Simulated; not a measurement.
The guess for ZnCdSe₂ was proposed by analogy with related compounds (P3m1, No. 156). Its size is a guess.

```
Zn Cd Se
1.0
     4.15000    0.00000    0.00000
    -2.07500    3.59401    0.00000
     0.00000    0.00000    6.77000
Zn Cd Se
1 1 2
Direct
  0.00000 0.00000 0.00000
  0.33333 0.66667 0.50000
  0.00000 0.00000 0.37500
  0.33333 0.66667 0.87500
```

Method: DFT PBE, scalar-relativistic, plane waves, PAW. Cutoff 420 eV, Gaussian smearing, Γ-centred meshes. Cell and atoms relax first on a coarse mesh, the cell is then made exact in the group found at 0.06 to 0.08 Å, and last on a converged mesh; the steps can't lower the symmetry of their start. No spin polarisation.

A guess keeps its type if space group and coordination stay and the shape of the cell changes little (axis ratios within about 15 %, angles within 6°); the volume may change.

Task: Does it keep its structure type, or change into something else?

Result: It keeps its type. The symmetry stays P3m1 (No. 156). The volume per atom grows by 5.3 %, from 25.2 to 26.6 Å³. The shortest distance goes from 2.54 Å (Cd–Se and Zn–Se) to 2.48 Å (Zn–Se). The ratio c/a of the conventional cell changes by a factor of 1.01. Counting neighbours within 15 % of an atom's shortest distance, the start has Cd 4, Se 4, Zn 4 and the end Cd 4, Se 4, Zn 4.

Energies over the elements count from the elements' standard structures at the same level, with no fitted energy shifts.

Task: At what energy does it end?

Result: −0.644 eV/atom.

The last run used a 6×6×4 mesh (in the run's order of axes) for its 4-atom cell and Gaussian smearing of 0.02 eV. The reference form of Se is held partly by dispersion forces, which this level lacks. Symmetry constrained the relaxation, so the result can be a saddle point. Another cell of the same search, in I-42d, lies 24 meV/atom lower, so this cell isn't the stable form at this level.

Timing: 3 of the runs behind this (PBE cell relaxation; inputs of 4 to 8 atoms) took 14 s to 2.2 min of wall time each, on one thread of Arm Neoverse V2. Launch command: `dft run input.yaml --threads 1 --pin off --max-ram 2560MiB --backend cpu --events-out ev --progress --plain --runs-dir out`. The hosts were shared, and the program was a development build.
